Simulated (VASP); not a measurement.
Input of a VASP 6.6.1 run:

File INCAR:

```
SYSTEM = H
PREC = Accurate
ENCUT = 900
EDIFF = 1E-7
ISMEAR = 0
SIGMA = 0.02
LREAL = .False.
LASPH = .True.
NELM = 100
ALGO = Normal
ISIF = 2
LWAVE = .False.
LCHARG = .True.
GGA = PS
LELF = .True.
LVHAR = .True.
```

The input KPOINTS:

```
Automatic mesh
0
Gamma
  1 1 1
  0 0 0
```

The input POSCAR:

```
H
1.0
   10.0000000000      0.0000000000      0.0000000000
    0.0000000000     10.5000000000      0.0000000000
    0.0000000000      0.0000000000     11.0000000000
H
2
Direct
    0.5000000000      0.5000000000      0.4655300000
    0.5000000000      0.5000000000      0.5344700000
```

Potentials or basis: VASP PAW PBE potentials, release 64 (H_h).

Run with:

```bash
$ cat potpaw_PBE.64/H_h/POTCAR > POTCAR
$ mpirun -np 1 vasp_std > vasp.out
```

Task: Predict the largest force.

Result: 0.004 eV/Å.

Task: What does it give for the gap between the frontier levels?

Result: 9.98 eV.

Forces on the atoms (eV/Å):
```
H    0.000  0.000 -0.004
H    0.000  0.000  0.004
```

Caveat: the PAW data sets were made with another functional, which shifts forces and pressure a little. As with any semilocal functional, this PBEsol gap is likely too small.

Cost: the PBEsol single point behind this (2 atoms in its input) took 92 s on one MPI rank of Intel Xeon 6975P-C (Granite Rapids). The host was shared with other jobs, which can slow a run.
